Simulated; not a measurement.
# BeH₂: phonons across the zone

Computed with an electronic-structure code, DFT PBE, scalar-relativistic, plane waves, PAW. Settings: 420 eV plane-wave cutoff, Γ-centred 6×6×4 mesh, fixed occupations. No spin polarisation. Phonons by linear response, acoustic sum rule imposed.

The cell, relaxed at this level:
```xyz
12
Lattice="3.4945 -2.1035 -0.0002 3.4945 2.1035 -0.0002 -2.2734 0.0000 6.7315" Properties=species:S:1:pos:R:3 pbc="T T T"
Be    0.6272    0.9257    5.8915
Be    1.7639   -0.9257    2.5258
Be    5.2398    0.8750    0.0021
Be    4.1031   -0.8750    3.3679
H     3.8748    1.2765    0.1577
H     2.7381   -1.2765    3.5235
H     0.2727   -0.4578    5.8357
H     4.0635    0.4503    2.8208
H     2.9268   -0.4503    6.1865
H     1.4094    0.4578    2.4699
H     1.2463    1.2297    4.6434
H     2.3830   -1.2297    1.2777
```

The structure comes from a generated guess, relaxed at this level; another structure or a mixture of phases may lie lower. The q mesh is coarse, so values between its points are rough.

Force constants from linear response on a 2×2×1 q mesh.

Path: Γ–C | C2–Y2–Γ–M2–D | D2–A–Γ | L2–Γ–V2. Only the points of the 2×2×1 mesh were computed; the rest is interpolation, which is rough on so few points. On the mesh no mode is imaginary. Distance along the path (Å⁻¹), then the branches (cm⁻¹, negative for imaginary; the LO field is included):
```
0.000  0 0 0 140 149 273 333 389 402 428 452 497 502 509 529 605 638 732 756 788 1023 1084 1190 1210 1241 1252 1322 1350 1907 1921 1934 1982 1988 2015 2069 2092
0.262  58 80 109 158 193 286 321 390 400 429 448 486 502 507 530 614 638 730 750 784 1035 1096 1188 1209 1234 1256 1325 1348 1909 1922 1939 1983 1989 2016 2068 2090
0.524  116 152 187 223 246 282 315 376 409 424 441 454 504 516 532 622 646 724 734 778 1063 1127 1174 1213 1218 1264 1330 1343 1914 1925 1952 1985 1992 2017 2067 2084
0.786  162 193 228 271 283 291 295 371 398 404 434 442 494 530 548 632 653 706 720 773 1088 1144 1152 1206 1221 1275 1336 1337 1920 1928 1961 1988 1994 2018 2063 2074
1.048  150 197 232 284 301 315 326 343 358 399 437 447 477 556 578 617 666 682 707 766 1092 1116 1136 1223 1235 1289 1328 1341 1924 1935 1958 1987 1994 2023 2056 2061
1.104  143 196 228 287 296 314 329 348 358 401 433 447 476 561 585 612 663 681 704 765 1088 1114 1130 1225 1241 1292 1325 1341 1925 1936 1957 1987 1994 2024 2054 2058
1.215  132 185 230 261 295 318 337 360 371 406 422 444 475 570 600 604 652 681 700 761 1078 1113 1121 1228 1254 1296 1320 1340 1926 1940 1954 1985 1994 2027 2050 2054
1.327  125 170 235 244 273 340 344 371 381 406 412 438 475 574 600 614 643 673 701 758 1069 1111 1116 1229 1267 1298 1317 1339 1927 1944 1950 1982 1994 2030 2047 2050
1.438  124 157 238 240 256 348 360 374 386 394 417 432 475 575 600 618 647 660 703 756 1064 1108 1116 1229 1277 1294 1316 1338 1928 1946 1948 1981 1994 2033 2045 2049
1.612  123 153 236 242 253 326 361 368 390 404 426 432 475 571 601 608 652 661 707 755 1062 1102 1123 1227 1279 1291 1317 1339 1927 1946 1947 1980 1993 2032 2045 2051
1.849  110 135 212 241 247 263 320 372 388 434 444 455 485 549 574 603 645 690 725 754 1052 1091 1148 1214 1277 1284 1323 1343 1925 1943 1944 1976 1990 2025 2051 2060
2.087  77 94 150 181 202 270 316 380 392 438 447 482 500 526 542 608 640 710 742 754 1037 1083 1178 1201 1258 1290 1327 1344 1921 1937 1942 1970 1986 2021 2058 2069
2.324  28 28 55 150 153 272 331 390 400 431 450 496 502 519 525 612 638 718 751 756 1025 1079 1195 1202 1242 1295 1328 1340 1918 1931 1941 1968 1983 2019 2063 2073
2.442  0 0 0 140 149 272 333 391 402 429 451 498 501 520 523 605 638 719 740 756 1024 1078 1190 1207 1240 1308 1323 1339 1918 1926 1941 1955 2002 2019 2064 2073
2.671  52 55 92 168 177 280 331 382 389 430 455 493 497 525 534 594 643 717 741 752 1029 1082 1189 1199 1245 1306 1324 1341 1921 1929 1942 1956 2003 2018 2062 2070
2.899  107 115 170 210 246 294 331 360 367 420 460 475 488 538 561 578 650 705 742 744 1042 1091 1183 1185 1256 1302 1326 1343 1929 1935 1944 1957 2008 2018 2055 2063
3.128  160 170 218 256 271 323 324 347 351 411 446 449 493 530 593 593 650 679 739 741 1060 1092 1172 1179 1272 1297 1328 1340 1937 1940 1948 1957 2016 2021 2047 2052
3.356  193 193 244 244 295 295 336 336 399 399 426 426 510 510 614 614 650 650 739 739 1080 1080 1172 1172 1287 1287 1333 1333 1941 1941 1954 1954 2022 2022 2044 2044
3.491  199 199 239 239 291 291 345 345 394 394 427 427 509 509 612 612 653 653 740 740 1083 1083 1172 1172 1285 1285 1334 1334 1938 1938 1957 1957 2021 2021 2046 2046
3.626  198 198 246 246 284 284 359 359 386 386 427 427 507 507 608 608 660 660 742 742 1092 1092 1170 1170 1278 1278 1337 1337 1934 1934 1962 1962 2017 2017 2050 2050
3.761  181 181 268 268 284 284 351 351 392 392 428 428 503 503 601 601 670 670 744 744 1104 1104 1168 1168 1270 1270 1338 1338 1931 1931 1968 1968 2014 2014 2056 2056
3.896  162 162 262 262 310 310 337 337 400 400 432 432 498 498 592 592 681 681 746 746 1114 1114 1168 1168 1262 1262 1339 1339 1928 1928 1972 1972 2010 2010 2062 2062
4.015  150 150 250 250 302 302 356 356 401 401 435 435 495 495 583 583 691 691 747 747 1116 1116 1172 1172 1255 1255 1339 1339 1925 1925 1973 1973 2008 2008 2067 2067
4.254  147 147 212 212 262 262 386 386 406 406 437 437 498 498 563 563 707 707 748 748 1099 1099 1189 1189 1246 1246 1338 1338 1920 1920 1968 1968 2008 2008 2074 2074
4.492  146 146 166 166 217 217 370 370 423 423 455 455 498 498 550 550 716 716 747 747 1071 1071 1205 1205 1244 1244 1338 1338 1916 1916 1954 1954 2011 2011 2080 2080
4.730  103 103 132 132 209 209 361 361 426 426 467 467 498 498 549 549 710 710 748 748 1052 1052 1213 1213 1246 1246 1338 1338 1915 1915 1940 1940 2014 2014 2083 2083
4.908  89 90 126 126 189 230 348 369 426 426 461 475 498 498 543 557 703 711 748 749 1044 1054 1213 1214 1245 1248 1338 1339 1914 1916 1937 1938 2014 2015 2082 2086
5.025  72 73 123 132 151 264 326 382 425 426 451 487 499 500 533 576 690 716 747 752 1035 1065 1211 1215 1243 1251 1338 1339 1912 1917 1936 1939 2013 2017 2078 2089
5.141  46 48 82 137 146 279 320 387 415 427 449 495 500 504 527 600 672 718 747 754 1028 1073 1208 1215 1241 1253 1338 1339 1911 1918 1936 1940 2012 2018 2075 2091
5.258  14 17 29 140 149 274 331 389 404 428 451 498 501 509 524 625 650 719 748 756 1024 1078 1207 1215 1240 1254 1338 1339 1910 1918 1935 1941 2012 2019 2073 2093
5.316  99 146 170 204 330 357 376 380 396 404 418 440 461 513 569 630 638 712 738 755 1085 1137 1158 1208 1225 1279 1328 1341 1915 1933 1971 1973 2003 2025 2044 2081
5.548  99 140 185 211 282 317 372 385 398 416 430 444 469 523 564 590 675 703 744 755 1073 1127 1167 1210 1225 1276 1330 1341 1914 1931 1961 1976 2003 2023 2048 2082
5.780  87 112 172 193 246 268 343 382 397 423 450 467 486 527 544 579 672 717 748 758 1050 1107 1181 1210 1230 1272 1329 1344 1913 1926 1948 1972 2003 2020 2057 2085
6.011  55 62 97 149 185 284 325 387 400 428 452 488 501 510 533 597 649 732 751 763 1031 1089 1189 1208 1237 1270 1325 1348 1911 1922 1938 1967 2003 2017 2066 2087
6.243  0 0 0 140 149 273 333 389 402 428 452 498 501 510 528 607 638 732 755 765 1024 1082 1191 1208 1240 1269 1323 1348 1909 1921 1934 1965 2003 2016 2070 2088
6.354  21 35 49 141 160 275 331 390 401 429 451 495 503 510 528 608 637 730 755 775 1025 1084 1192 1207 1240 1266 1323 1348 1912 1922 1935 1982 1985 2017 2068 2086
6.575  79 95 132 166 210 287 318 383 398 433 443 482 499 514 537 616 636 724 751 771 1041 1097 1187 1203 1237 1271 1324 1347 1914 1925 1941 1982 1989 2019 2061 2085
6.796  129 150 185 193 273 286 326 363 402 427 438 459 486 517 565 620 638 706 750 765 1067 1116 1170 1205 1232 1278 1325 1344 1915 1931 1950 1984 1993 2024 2052 2084
7.017  153 193 206 222 257 303 349 376 404 416 425 438 477 514 596 620 645 681 752 760 1094 1125 1155 1208 1226 1283 1325 1342 1915 1935 1958 1986 1996 2029 2043 2081
```

The PBE phonon run behind this needed 11 min of wall time on one thread of Arm Neoverse V2, with a peak memory of 0.84 GiB. Launch command: `dft run input.yaml --threads 1 --pin off --max-ram 2560MiB --backend cpu --events-out ev --progress --plain --runs-dir out`. The host was shared, so the time is rough. The program was a development build.
